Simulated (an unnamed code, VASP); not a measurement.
# One calculation of ZrB, two programs

File INCAR:

```
SYSTEM = ZrB
PREC     = Accurate       ! precision mode
ENCUT    = 520            ! plane-wave cutoff, eV
EDIFF    = 1E-6           ! SCF threshold, eV
ISMEAR   = 0              ! smearing method
SIGMA    = 0.0708         ! smearing width, eV
LREAL    = .False.        ! projectors in reciprocal space
LASPH    = .True.         ! aspherical terms in the spheres
NELM     = 60             ! most SCF steps
ALGO     = Normal         ! electronic algorithm
ISIF     = 2              ! what is computed and relaxed
LWAVE    = .False.        ! write WAVECAR
LCHARG   = .False.        ! write CHGCAR
GGA      = PE             ! functional
NBANDS   = 14             ! bands
```

File KPOINTS:

```
regular mesh
0
Gamma
  11 11 11
  0 0 0
```

Contents of POSCAR:

```
ZrB
1.0
    2.9690490000      0.0000000000      0.0000000000
    0.0000000000      2.9690490000      0.0000000000
    0.0000000000      0.0000000000      2.9690490000
Zr B
1 1
Direct
    0.5000000000      0.5000000000      0.5000000000
    0.0000000000      0.0000000000      0.0000000000
```

Input for the unnamed code:

```yaml
crystal:
  lattice:
    - [2.969049, 0.0, 0.0]
    - [0.0, 2.969049, 0.0]
    - [0.0, 0.0, 2.969049]
  atoms:
    - { symbol: Zr, position: [0.5, 0.5, 0.5] }
    - { symbol: B, position: [0.0, 0.0, 0.0] }
  symmetry: { tolerance: 0.0003 }
kpoints:
  mp_grid: { grid: [11, 11, 11], shift: [0, 0, 0] }
  band_path:
    path:
      - [0.0, 0.0, 0.0]
      - [0.0, 0.5, 0.0]
      - [0.5, 0.5, 0.0]
      - [0.0, 0.0, 0.0]
      - [0.5, 0.5, 0.5]
      - [0.0, 0.5, 0.0]
      - [0.5, 0.5, 0.5]
      - [0.5, 0.5, 0.0]
    npoints: 8
magnetization:
  spin_polarized: false
scf:
  occupations: { method: gaussian, width: 0.0708 }
  lower_state_search: "off"
  max_iter: 200
hamiltonian:
  pseudopotentials: { kind: paw }
  xc: pbe
basis:
  ecutwfc: 420
  fft_grid_basis: typed
output:
  forces: true
  stress: true
  eigenvalues: true
  bader: true
  populations: true
  elf: true
  write_potential: true
  volumetric_format: npy
  dos:
    e_range: [-12, 8]
    de: 0.05
    projected: { site_lists: { B: [B], Zr: [Zr] } }
checkpoint:
  read: saved_state
```

Alike in both runs: task single point; functional PBE; k mesh 11 × 11 × 11; occupations gaussian, width 0.0708 eV; no spin polarisation.

|  | VASP | unnamed code |
| --- | --- | --- |
| version | VASP 6.6.1 | unnamed code |
| potentials or method | VASP PAW PBE potentials, release 64 (Zr_sv, B) | PAW plane waves |
| plane-wave cutoff (eV) | 520 | 420 |
| valence electrons in the cell | 15 | 15 |

VASP gave:

```
pressure (GPa) : 9.4
```

What did the unnamed code give for the same quantities?

Pressure (GPa): 9.3.
